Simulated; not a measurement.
## (10−10) slab of wurtzite GaN, 20.2 Å thick as cut, bare faces

PAW, plane waves, no spin–orbit coupling unless named; atoms relaxed with PBEsol, the curve by HSE06. The curve holds the local part of the PAW potentials, so its shape inside matter depends on the files.

```
Ga N
1.0
     0.00000    0.00000    5.18562
     3.18275    0.00000    0.00000
     0.00000   33.21315    0.00000
Ga N
16 16
Direct
  0.52941 0.50201 0.20421
  0.50174 0.00203 0.28012
  0.49868 0.50216 0.36202
  0.49810 0.00212 0.44478
  0.49792 0.50219 0.52773
  0.49756 0.00219 0.61078
  0.49562 0.50226 0.69417
  0.49408 0.00225 0.77958
  0.99393 0.00203 0.22052
  0.99552 0.50204 0.30595
  0.99749 0.00216 0.38932
  0.99791 0.50214 0.47237
  0.99812 0.00220 0.55532
  0.99876 0.50221 0.63809
  0.00183 0.00228 0.71999
  0.02967 0.50227 0.79590
  0.36951 0.00200 0.22296
  0.37353 0.50203 0.30647
  0.37436 0.00214 0.38942
  0.37454 0.50213 0.47239
  0.37464 0.00219 0.55537
  0.37481 0.50219 0.63834
  0.37606 0.00225 0.72142
  0.37534 0.50225 0.80386
  0.87508 0.50205 0.19625
  0.87595 0.00204 0.27870
  0.87471 0.50215 0.36178
  0.87461 0.00214 0.44475
  0.87455 0.50221 0.52773
  0.87442 0.00220 0.61070
  0.87363 0.50227 0.69364
  0.86970 0.00227 0.77715
```

Planar mean of the electrostatic potential energy along the normal, from the vacuum level:

(z (Å), v (eV)): (0.00, 0.00), (0.30, 0.00), (0.74, 0.00), (1.03, 0.00), (1.33, 0.00), (1.62, 0.00), (2.07, 0.00), (2.36, 0.00), (2.66, 0.00), (3.10, 0.00), (3.40, 0.00), (3.69, -0.01), (3.99, -0.02), (4.43, -0.05), (4.72, -0.11), (5.02, -0.26), (5.46, -0.94), (5.76, -2.26), (6.05, -5.98), (6.35, -10.65), (6.79, -14.37), (7.09, -15.03), (7.38, -14.56), (7.82, -9.10), (8.12, -5.31), (8.41, -4.52), (8.71, -6.93), (9.15, -12.00), (9.45, -13.46), (9.74, -13.79), (10.19, -12.88), (10.48, -10.25), (10.78, -6.69), (11.07, -4.82), (11.51, -7.77), (11.81, -11.18), (12.10, -13.09), (12.55, -13.61), (12.84, -13.13), (13.14, -11.24), (13.43, -7.86), (13.88, -4.91), (14.17, -6.71), (14.47, -10.17), (14.91, -13.22), (15.20, -13.58), (15.50, -13.34), (15.79, -12.05), (16.24, -7.29), (16.53, -5.02), (16.83, -5.80), (17.27, -10.70), (17.57, -12.88), (17.86, -13.53), (18.16, -13.48), (18.60, -11.66), (18.89, -8.45), (19.19, -5.46), (19.63, -6.21), (19.93, -9.60), (20.22, -12.38), (20.52, -13.46), (20.96, -13.45), (21.26, -12.38), (21.55, -9.61), (21.99, -5.11), (22.29, -5.34), (22.58, -8.39), (22.88, -11.73), (23.32, -13.73), (23.62, -13.69), (23.91, -12.96), (24.36, -8.85), (24.65, -5.40), (24.95, -4.46), (25.24, -6.92), (25.68, -13.25), (25.98, -15.00), (26.28, -14.81), (26.72, -12.48), (27.01, -8.47), (27.31, -3.79), (27.60, -1.46), (28.05, -0.39), (28.34, -0.16), (28.64, -0.07), (29.08, -0.02), (29.38, -0.01), (29.67, 0.00), (29.97, 0.00), (30.41, 0.00), (30.70, 0.00), (31.00, 0.00), (31.44, 0.00), (31.74, 0.00), (32.03, 0.00), (32.33, 0.00), (32.77, 0.00), (33.07, 0.00)

How far below the vacuum level do the top filled and the lowest empty level lie, by each functional?

PBEsol: 5.78 and 4.10 eV (gap 1.67 eV, a 4×6×1 mesh); HSE06: 6.36 and 3.44 eV (gap 2.92 eV, a 3×4×1 mesh); r²SCAN: 5.91 and 3.83 eV (gap 2.07 eV, a 3×4×1 mesh). Either level can be a surface state and not a band edge of the crystal.

On both faces the surface N atom sits further out than its Ga neighbour, and the bond between them is shorter than in the interior. This is the usual relaxation of a nonpolar III-V surface: charge passes from the Ga dangling bond to the more electronegative N, so Ga flattens towards sp² while N stays pyramidal with a filled lone pair. The equal vacuum levels on the two sides fit a nonpolar orientation, with the polar axis lying in the surface plane.

From PBEsol through r²SCAN to HSE06 the filled level sinks and the empty one rises, so the gap opens from both sides; in the last step this is probably because the exact exchange in HSE06 separates N 2p-like from Ga-derived states more strongly. Even the HSE06 gap of 2.92 eV is below that known for bulk GaN, although confinement in a thin slab should widen it. An empty Ga dangling-bond state below the conduction band is a likely cause, alongside a remaining underestimate by the functional. Whether this bare termination survives growth conditions or adsorption remains open.

Wall time of the runs: PBEsol single point (4 atoms), 2 s; r2SCAN single point (2 runs, 4 to 32 atoms), 2.1 to 3.9 s each; PBEsol relaxation (32 atoms), 12 s; HSE06 single point (2 runs, 4 to 32 atoms), 37 to 78 s each. They ran on one NVIDIA GB300 GPU, with 8 threads of Arm Neoverse V2. The times give a sense of scale, and aren't a controlled comparison. The hosts were shared, so the times are rough. The program was a development build.
